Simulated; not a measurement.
# Cr started on a Ta site in cubic perovskite KTaO3, 40 atoms, charge −2

The calculation used an electronic-structure code, DFT, PBEsol, PAW, plane waves.

Command:

```sh
dft run in.yaml --threads 8 --pin off --max-ram 118750MiB --runs-dir r --events-out ev --progress --plain --backend cuda --devices 0, --max-vram 170GiB
```

The input less its lattice and atoms (starting moments on atoms near the defect: 1 μB in all):

```yaml
crystal:
  symmetry: { detect: false }
kpoints:
  mp_grid: { grid: [1, 1, 1], shift: [0.25, 0.25, 0.25] }
hamiltonian:
  xc: pbesol
total_charge: -2
magnetization:
  spin_polarized: true
  initial_magnetization: 1
  spin_locking: { lock_magnetization: hard }
scf:
  occupations: { method: fermi_dirac, width: 0.01 }
relax:
  f_tol: 0.03
  max_steps: 80
  escape_saddle: false
  adjacent_minimum: "off"
output:
  forces: true
  eigenvalues: true
  populations: true
  charged_corrections: { epsilon: 200 }
```

Start:

```xyz
40
Lattice="7.9709 0.0000 0.0000 0.0000 7.9709 0.0000 0.0000 0.0000 7.9709" Properties=species:S:1:pos:R:3 pbc="T T T"
K     7.9637    0.0144    7.9472
K     7.9676    7.9515    4.0151
K     0.0194    3.9642    7.9287
K     0.0104    3.9727    3.9870
K     3.9609    7.9707    7.9625
K     3.9684    7.9538    3.9647
K     3.9934    4.0012    7.9496
K     3.9727    3.9534    3.9418
Cr    1.9882    1.9786    1.9904
Ta    2.0014    2.0114    5.9955
Ta    2.0187    5.9384    2.0098
Ta    1.9850    6.0132    5.9887
Ta    5.9785    2.0006    1.9825
Ta    6.0082    2.0064    5.9552
Ta    5.9875    5.9548    1.9969
Ta    5.9830    5.9734    5.9877
O     1.9732    1.9956    0.0087
O     1.9675    1.9812    3.9785
O     1.9755    5.9701    7.9486
O     2.0289    5.9910    3.9989
O     5.9623    1.9593    0.0036
O     5.9817    2.0136    3.9717
O     5.9711    5.9689    0.0342
O     5.9864    5.9983    4.0017
O     7.9385    2.0080    1.9782
O     0.0106    1.9926    5.9564
O     7.9460    5.9632    1.9781
O     7.9657    5.9429    5.9668
O     3.9863    1.9918    2.0249
O     3.9832    2.0075    5.9783
O     3.9658    5.9893    1.9931
O     3.9706    5.9806    5.9956
O     2.0283    0.0162    2.0192
O     2.0038    7.9454    5.9473
O     1.9918    3.9874    1.9599
O     1.9750    4.0130    5.9615
O     5.9669    0.0174    2.0181
O     5.9523    0.0059    5.9402
O     5.9780    3.9783    2.0171
O     5.9905    3.9273    5.9802
```

Steps:

| step | energy less the first (eV) | largest force component (eV/Å) |
| --- | --- | --- |
| start | 0.000 | 1.760 |
| 1 | -0.516 | 0.412 |
| 2 | -0.621 | 0.148 |
| 3 | -0.624 | 0.048 |
| 4 | -0.624 | 0.041 |
| 5 | -0.624 | 0.035 |
| 6 | -0.624 | 0.025 |

A structure on the way, about -0.52 eV from the start:

```xyz
40
Lattice="7.9709 0.0000 0.0000 0.0000 7.9709 0.0000 0.0000 0.0000 7.9709" Properties=species:S:1:pos:R:3 pbc="T T T"
K     0.0777    0.0848    0.1359
K     0.0771    0.0868    3.8667
K     0.0905    3.9100    0.0910
K     0.0943    3.8917    3.8999
K     3.9167    0.0959    0.0977
K     3.9065    0.0918    3.8937
K     3.8984    3.8872    0.0650
K     3.8864    3.8717    3.9162
Cr    1.9926    1.9738    1.9841
Ta    1.9983    2.0064    5.9754
Ta    2.0211    5.9563    2.0012
Ta    1.9943    5.9915    5.9860
Ta    5.9793    1.9808    1.9831
Ta    5.9839    2.0144    5.9639
Ta    6.0030    5.9622    1.9749
Ta    5.9776    5.9936    5.9607
O     1.9865    1.9865    7.9493
O     1.9759    1.9927    3.9845
O     1.9825    5.9842    7.9451
O     1.9965    5.9679    3.9942
O     5.9714    1.9810    7.9541
O     5.9800    2.0028    4.0007
O     5.9742    5.9757    7.9580
O     5.9736    5.9672    3.9888
O     7.9397    1.9980    1.9827
O     7.9526    1.9788    5.9823
O     7.9518    5.9741    1.9890
O     7.9488    5.9730    5.9717
O     3.9961    2.0007    1.9865
O     3.9824    1.9974    5.9746
O     3.9949    5.9645    1.9785
O     3.9963    5.9587    5.9919
O     1.9896    7.9707    1.9836
O     1.9817    7.9381    5.9740
O     1.9930    4.0060    1.9829
O     1.9792    3.9964    5.9709
O     5.9755    7.9493    2.0039
O     5.9772    7.9667    5.9694
O     5.9642    3.9982    1.9970
O     5.9749    3.9764    5.9840
```

End:

```
K Cr Ta O
1.0
     7.97088    0.00000    0.00000
     0.00000    7.97088    0.00000
     0.00000    0.00000    7.97088
K Cr Ta O
8 1 7 24
Cartesian
  0.0617 0.0602 0.0596
  0.0586 0.0570 3.9231
  0.0580 3.9238 0.0561
  0.0575 3.9238 3.9234
  3.9239 0.0561 0.0558
  3.9234 0.0561 3.9231
  3.9229 3.9228 0.0560
  3.9198 3.9197 3.9196
  1.9907 1.9899 1.9897
  1.9907 1.9899 5.9751
  1.9908 5.9753 1.9896
  1.9911 5.9754 5.9750
  5.9761 1.9900 1.9896
  5.9761 1.9901 5.9750
  5.9762 5.9754 1.9902
  5.9765 5.9755 5.9756
  1.9924 1.9919 7.9469
  1.9891 1.9879 4.0033
  1.9907 5.9757 7.9534
  1.9904 5.9751 3.9965
  5.9765 1.9897 7.9522
  5.9758 1.9897 3.9977
  5.9760 5.9752 7.9626
  5.9760 5.9750 3.9872
  7.9411 1.9929 1.9913
  7.9541 1.9897 5.9753
  7.9540 5.9760 1.9895
  7.9636 5.9755 5.9751
  4.0111 1.9869 1.9879
  3.9981 1.9898 5.9747
  3.9981 5.9747 1.9895
  3.9885 5.9749 5.9747
  1.9936 7.9468 1.9915
  1.9908 7.9537 5.9754
  1.9878 4.0038 1.9877
  1.9904 3.9969 5.9747
  5.9769 7.9525 1.9895
  5.9761 7.9629 5.9751
  5.9753 3.9981 1.9895
  5.9760 3.9875 5.9749
```

The run converged.

Time: 12 s of wall time on one NVIDIA GB200 with 8 processor threads, on a host shared with other runs; peak host memory 1.9 GiB.

How much energy did the relaxation gain, and which atom moved most?

0.62 eV in 6 steps, from a start with small random displacements (the gain also holds any tilting of the ideal host); atom 2 (K) moved 0.13 Å, the median atom 0.04 Å (drift of the whole cell removed).

The moment started at 1 μB and ended at 1.0 μB; no other spin state is shown. The one k point has no symmetry partners, which can distort the end along one axis.
